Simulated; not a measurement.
A crystal relaxed with r2SCAN in a PAW code has space group Pm (No. 6) and a = 5.552 Å, b = 3.417 Å, c = 5.969 Å, β = 90.2°.

```csv
atom,site,x,y,z
Al,1a,0.0003,0.0000,0.6648
Xx,1b,0.0029,0.5000,0.1648
Xx,1b,0.5015,0.5000,0.8249
Xx,1a,0.5011,0.0000,0.3433
N,1a,0.6607,0.0000,0.6696
N,1b,0.6157,0.5000,0.1639
N,1b,0.1056,0.5000,0.8053
N,1a,0.1123,0.0000,0.3634
```

With r2SCAN the gap is 0.73 eV and direct, at Γ. With HSE06 the gap is 1.42 eV and direct, at Γ. Meshes: r2SCAN 6×8×4, HSE06 4×4×4.

Problem. Which element is Xx?
A. In
B. Ga
C. Tl
D. B

Solution. A. Xx is In: an ordered 8-atom cell of AlIn3N4 on the wurtzite lattice (Pm). Al has 4 N at 1.89–1.99 Å; In has 4 N at 2.15–2.22 Å; In has 4 N at 2.12–2.20 Å; In has 4 N at 2.12–2.16 Å; N has 1 Al at 1.89 Å and 3 In at 2.14 Å; N has 4 In at 2.12–2.15 Å; N has 2 Al at 1.99 Å and 2 In at 2.20–2.22 Å; N has 1 Al at 1.91 Å and 3 In at 2.16 Å.

(Calculated; spin-unpolarised; the phase may be known or hypothetical.)

No spin-orbit coupling is included; it can move band edges with weight on the heavy atoms by tenths of an eV.

The meshes of the hybrids are coarse, so their gaps aren't converged to the digits shown.

Run times: 6 timed runs behind this (inputs of 8 atoms) took 6.4 to 77 s of wall time each (median 24 s), on 4 threads of Intel Xeon 6975P-C (Granite Rapids). For example: r2SCAN single point, 9.7 s; r2SCAN relaxation, 25 s; HSE06 single point, 75 s. This isn't a like-for-like benchmark. The hosts were shared, so the times are rough. The program was a development build.
